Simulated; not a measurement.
All numbers below come from DFT PBE, scalar-relativistic, plane waves, PAW. All cells share a 420 eV cutoff and Γ-centred k meshes spaced at most about 0.3 Å⁻¹ (about 0.25 or finer for metals, 2π included). Cells run with spin keep no moment; the others have no spin polarisation.

Each guess is relaxed in cell and atoms at zero pressure, on a coarse mesh first where it starts far from rest and then on a converged one. The steps can't lower the symmetry of the start, but it can rise. Energies are static (0 K, no zero-point motion).

Two unrelaxed guesses for Ti3WN4:

A. (collinear spin from parallel moments)

Space group P4/mmm (No. 123). a = 3.296 Å, b = 3.296 Å, c = 9.322 Å, α = 90.00°, β = 90.00°, γ = 90.00°
| atom | site | symmetry | x | y | z |
| --- | --- | --- | --- | --- | --- |
| Ti | 2g | 4mm | 0.0000 | 0.0000 | 0.7500 |
| Ti | 1c | 4/mmm | 0.5000 | 0.5000 | 0.0000 |
| W | 1d | 4/mmm | 0.5000 | 0.5000 | 0.5000 |
| N | 1a | 4/mmm | 0.0000 | 0.0000 | 0.0000 |
| N | 2h | 4mm | 0.5000 | 0.5000 | 0.2500 |
| N | 1b | 4/mmm | 0.0000 | 0.0000 | 0.5000 |

B. (collinear spin from parallel moments)

Space group I4/mmm (No. 139). a = 4.661 Å, b = 4.661 Å, c = 9.322 Å, α = 90.00°, β = 90.00°, γ = 90.00°
| atom | site | symmetry | x | y | z |
| --- | --- | --- | --- | --- | --- |
| Ti | 4d | -4m2 | 0.0000 | 0.5000 | 0.2500 |
| Ti | 2a | 4/mmm | 0.0000 | 0.0000 | 0.0000 |
| W | 2b | 4/mmm | 0.5000 | 0.5000 | 0.0000 |
| N | 4c | mmm. | 0.0000 | 0.5000 | 0.0000 |
| N | 4e | 4mm | 0.0000 | 0.0000 | 0.2500 |

Question: Which guess leads to the lower structure, and by how much?

Answer: B ends lower, by 24 meV/atom. A: P4/mmm at 12.7 Å³/atom → P4/mmm at 9.7 Å³/atom; B: I4/mmm at 12.7 Å³/atom → I4/mmm at 9.7 Å³/atom. Counting N atoms around Ti and W (those within 1.25 times the shortest such distance or 1.15 times the sum of covalent radii), the end of A and the end of B both have Ti 6, W 6. End of A. Conventional cell: a = 3.025 Å, c = 8.522 Å. Around Ti on a site of symmetry 4mm lie 6 N at 2.11–2.15 Å, 8 Ti at 3.01–3.02 Å and 4 W at 3.03 Å; around W lie 6 N at 2.14–2.16 Å, 4 W at 3.02 Å and 8 Ti at 3.03 Å; around N on a site of symmetry 4/mmm lie 6 Ti at 2.11–2.14 Å; 3 more sites not described. End of B. Conventional cell: a = 4.271 Å, c = 8.525 Å. Ti on a site of symmetry -4m2 is surrounded by 6 N at 2.13–2.14 Å, 4 W at 3.02 Å and 8 Ti at 3.02 Å; around W lie 6 N at 2.14–2.16 Å and 12 Ti at 3.02 Å; N on a site of symmetry mmm has 4 Ti at 2.13–2.14 Å and 2 W at 2.14 Å; 2 more sites not described.

Ends held by symmetry can be saddle points. The k mesh leaves some 4 meV/atom of noise in the energy of each metallic cell. Spin–orbit coupling, which can matter for W, is left out.
